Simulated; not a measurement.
Cu Kα1 powder pattern (kinematic, no thermal factors).
2θ (°) (relative intensity): 10.68 (57), 21.46 (17), 32.43 (10), 39.40 (32), 40.94 (22), 43.72 (23), 45.30 (100), 51.92 (8), 60.30 (19), 67.91 (1), 70.16 (7), 71.45 (16), 72.50 (3), 75.60 (4), 80.67 (5), 81.32 (1), 81.44 (16), 84.79 (4), 85.79 (3), 87.66 (18), 88.77 (14)

The pattern is computed from a structure relaxed with the program, DFT PBE, scalar-relativistic, plane waves, PAW. Collinear spin, ending at 2.4 μB a primitive cell. Its elements are Ni, Pt.

Question: Give the structure.

Answer: Ni3Pt.
Space group P-6m2 (No. 187). a = 2.638 Å, b = 2.638 Å, c = 8.275 Å, α = 90.00°, β = 90.00°, γ = 120.00°
| atom | site | symmetry | x | y | z |
| --- | --- | --- | --- | --- | --- |
| Ni | 2i | 3m. | 0.6667 | 0.3333 | 0.2344 |
| Ni | 1c | -6m2 | 0.3333 | 0.6667 | 0.0000 |
| Pt | 1d | -6m2 | 0.3333 | 0.6667 | 0.5000 |

A pattern alone doesn't exclude other cells with like lines; this is the one computed.

The cell was found from a structure generator's guess, not taken from experiment.

Timing: of two of the runs behind this (inputs of 4 atoms), the shorter took 1.8 min of wall time and the longer 4.1 min, on 4 threads of Intel Xeon at 2.5 GHz (Skylake/Cascade Lake). Of these: PBE cell relaxation, 4.1 min. The hosts were shared, and the program was a development build.
